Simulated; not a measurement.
Al₆CoRu₅: computed properties

Level of theory: DFT PBE, scalar-relativistic, plane waves, PAW.

Cutoff 420 eV; k points 12×12×2 on the computed 12-atom cell (Γ-centred); Gaussian smearing, width 0.10 eV; no spin polarisation.

The structure is relaxed at this level of theory with its symmetry kept, and needn't be the ground state of this composition.

```
Al Co Ru
1.0
     2.98486    0.00000    0.00000
     0.00000    2.98486    0.00000
     0.00000    0.00000   17.86331
Al Co Ru
6 1 5
Direct
  0.00000 0.00000 0.92091
  0.00000 0.00000 0.07909
  0.00000 0.00000 0.24661
  0.00000 0.00000 0.41534
  0.00000 0.00000 0.58466
  0.00000 0.00000 0.75339
  0.50000 0.50000 0.00000
  0.50000 0.50000 0.16133
  0.50000 0.50000 0.33112
  0.50000 0.50000 0.50000
  0.50000 0.50000 0.66888
  0.50000 0.50000 0.83867
```

Task: Formation energy from the elements' standard states (uncorrected)?

Result: -0.627 eV/atom.

Task: Kohn–Sham band gap?

Result: none (metal).

Task: Density of states at the Fermi level?

Result: 9.6 states/eV per cell.

Task: Orbital (Löwdin) character within 0.5 eV of the Fermi level?

Result: Ru 4d 72 %, Co 3d 13 %, Al 3p 11 %.

A magnetic start lost its moments in a first run, so spin was left out; other magnetic orders weren't tried.

The cell was found from a structure generator's guess, not taken from experiment. Löwdin shares on free-atom orbitals overweight diffuse shells.

Wall-clock times with 12 atoms in the input, where recorded: PBE single point (2 runs), 13 to 43 s each; PBE cell relaxation, 48 s. They ran on 4 threads of Arm Neoverse V1. Launch command: `dft run input.yaml --threads 4 --pin off --max-ram 8192MiB --backend cpu --events-out ev --progress --plain --runs-dir out`. Each time covers all that its run computed. The hosts were shared, and the program was a development build.
